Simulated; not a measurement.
Theory: DFT PBE, scalar-relativistic, plane waves, PAW. All cells share a 420 eV cutoff and Γ-centred k meshes spaced at most about 0.3 Å⁻¹ (about 0.25 or finer for metals, 2π included). No spin polarisation in the final relaxations.

These are static total energies at zero pressure. All come from trial cells, and lower structures may exist.

Problem. These unrelaxed guesses for SiSeF2 are each relaxed within their symmetry. Order them by the energy at which they end, lowest first.
1.

```
CELL_PARAMETERS angstrom
2.90859 -3.15789 0.00000
2.90859 3.15789 0.00000
0.00000 0.00000 4.10651
ATOMIC_POSITIONS crystal
Si 0.00000 0.00000 0.00000
Se 0.50000 0.50000 0.50000
F 0.84612 0.15388 0.50000
F 0.15388 0.84612 0.50000
```

2.

```
CELL_PARAMETERS angstrom
3.10434 0.00000 0.00000
0.00000 3.10434 0.00000
0.00000 0.00000 6.19274
ATOMIC_POSITIONS crystal
Si 0.50000 0.50000 0.50000
Se 0.50000 0.50000 0.00000
F 0.00000 0.00000 0.75795
F 0.00000 0.00000 0.24205
```

3.

```
CELL_PARAMETERS angstrom
3.94453 0.00000 0.00000
0.00000 3.94453 0.00000
0.00000 0.00000 8.06461
ATOMIC_POSITIONS crystal
Si 0.00000 0.50000 0.59238
Si 0.50000 0.00000 0.40762
Se 0.00000 0.50000 0.14301
Se 0.50000 0.00000 0.85699
F 0.00000 0.00000 0.50000
F 0.50000 0.50000 0.50000
F 0.00000 0.50000 0.83428
F 0.50000 0.00000 0.16572
```

4.

```
CELL_PARAMETERS angstrom
3.76466 0.00000 0.00000
-1.88233 3.26029 0.00000
0.00000 0.00000 6.35500
ATOMIC_POSITIONS crystal
Si 0.00000 0.00000 0.00000
Se 0.00000 0.00000 0.50000
F 0.00000 0.00000 0.79683
F 0.00000 0.00000 0.20317
```

Solution. 4 (ends in P6/mmm, 0 meV/atom), 3 (ends in P4/nmm, 161 meV/atom), 1 (ends in Cmmm, 255 meV/atom), 2 (ends in P4/mmm, 0.45 eV/atom).

Weakly bound directions are ill-defined at this level, which has no dispersion term (P6/mmm, P4/nmm, Cmmm, P4/mmm), and this can change margins and order among such cells. A magnetic state wasn't ruled out in cells without spin, among them P4/nmm. Cells relaxed within their symmetry can be saddle points. Some structure types and database cells were kept out of the candidates from the start, so a known form may be missing.

Time and hardware: 4 of the runs behind this (PBE cell relaxation; inputs of 4 to 8 atoms) needed 41 s to 8.4 min of wall time each, on one thread of Intel Xeon at 2.7 GHz. Launch command: `dft run input.yaml --threads 1 --pin off --max-ram 2560MiB --backend cpu --events-out ev --progress --plain --runs-dir out`. The hosts were shared, and the program was a development build.
